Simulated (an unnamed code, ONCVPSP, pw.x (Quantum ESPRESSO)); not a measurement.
# Equation-of-state test of one ONCV potential (nitrogen (N))

* Element: nitrogen (N)
* Generator: ONCVPSP 4.0.1.1 (patched build)
* Type: optimised norm-conserving Vanderbilt (ONCV)
* Functional: PBE
* Relativity: scalar-relativistic
* Frozen core: [He]
* Valence charge: 5
* Reference configuration: 2s2 2p3
* Partial waves: 2s: rc 0.80 bohr, ncon 3, nbas 6, qcut 9.2 1/bohr, 1 projector; 2p: rc 2.15 bohr, ncon 4, nbas 7, qcut 4.9 1/bohr, 2 projectors, debl 0.9 Ha; d scattering state at 0.39 Ha: rc 1.90 bohr, ncon 3, nbas 6, qcut 5.2 1/bohr, 2 projectors, debl 0.6 Ha
* Local potential: polynomial inside 0.60 bohr (lpopt 5, dvloc0 -1.5 Ha)
* Core correction: none

Atomic tests: cutoffs needed: 31 Ha and 39 Ha (the cutoffs (Ha) at which the residual kinetic energy of the hardest occupied pseudo-wave falls to 1 and 0.1 mHa per electron); ghost test: no bound ghost flagged; GHOST(+) flagged for d at 48.5 eV; largest excitation error: +3238 meV (all-electron minus pseudo) for 2s2 2p0, out of 4 test configurations.

Crystal test: fcc N in pw.x 7.5, no spin, 18³ k-points, Fermi–Dirac smearing 0.01 Ry, cutoffs 90/360 Ry. The reference is all-electron LAPW (unnamed code) with the same functional, mesh and smearing; V0 and B0 come from Birch–Murnaghan fits to the pressures at five volumes. Errors are pseudo minus all-electron; Δ is the rms difference of the E(V) curves that follow from these fits, minima aligned, over ±6 % about the mean V0. Mesh and smearing are coarse, so the numbers serve the comparison and aren't converged zero-temperature values; the lattice is a test structure that the element need not adopt. Spin polarisation is left out.

| V (Å³/atom) | P all-electron (GPa) | P pseudo (GPa) |
| --- | --- | --- |
| 7.222 | 10.44 | 9.08 |
| 7.412 | 5.03 | 3.91 |
| 7.602 | 0.28 | -0.65 |
| 7.792 | -3.90 | -4.66 |
| 7.982 | -7.58 | -8.20 |

All-electron: a0 = 3.123 Å (V0 = 7.61 Å³/atom), B0 = 177.0 GPa.

Pseudopotential: mean pressure error (GPa): -0.96; a0 (Å): 3.117; a0 error (%): -0.18; B0 error (%): -2.0; Δ (meV/atom): 1.6.

Task: At the middle volume, how do free energy and pressure move when the wave cutoff is lowered (ecutrho kept at four times it)?

Result:

| cutoff (Ry) | shift of F (meV/atom) | shift of P (GPa) |
| --- | --- | --- |
| 40 | +598.4 | -29.27 |
| 54 | +150.8 | -12.42 |
| 72 | +12.3 | -1.87 |

The run at the middle volume (195 k-points, 5 iterations) took about 7.3 s on one core of a shared host (Intel(R) Xeon(R) 6975P-C, 192 threads, 378 GiB, load 83).
